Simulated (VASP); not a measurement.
Te2Os:

```
Os Te
1.0
     0.00000    3.35547    3.35547
     3.35547    0.00000    3.35547
     3.35547    3.35547    0.00000
Os Te
1 2
Direct
  0.00000 0.00000 0.00000
  0.25000 0.25000 0.25000
  0.75000 0.75000 0.75000
```

The cell comes from a database or a generator and needn't be the stable form of this composition.

Base run:

- Program: VASP 6.6.1
- Functional: SCAN
- Potentials or basis: VASP PAW PBE potentials, release 64 (Os, Te)
- Cutoff: 520 eV
- k mesh: 7 × 7 × 7
- Occupations: fermi-dirac, width 0.05 eV
- Spin: no spin polarisation

Its results: pressure -12.4 GPa.

Question: After a change of settings the same cell gave: pressure -9.2 GPa. Which change was it?
A. functional from SCAN to PBEsol
B. functional from SCAN to LDA; potentials or basis from VASP PAW PBE potentials, release 64 (Os, Te) to VASP PAW LDA potentials, release 64 (Os, Te)
C. functional from SCAN to r2SCAN
D. functional from SCAN to RPBE

Answer: C.

Caveats: the PAW data sets were made with another functional, which shifts forces and pressure a little.

Runs at the PBE level aren't shown here.

Time and hardware: 11 timed runs behind this (inputs of 3 atoms) took 2.3 to 8.5 min of wall time each (median 2.8 min), on one MPI rank of AMD EPYC 7R13 (Zen 3). For example: LDA band structure, 2.5 min; SCAN band structure, 8.5 min. This isn't a like-for-like benchmark. The hosts were shared with other jobs, which can slow a run.
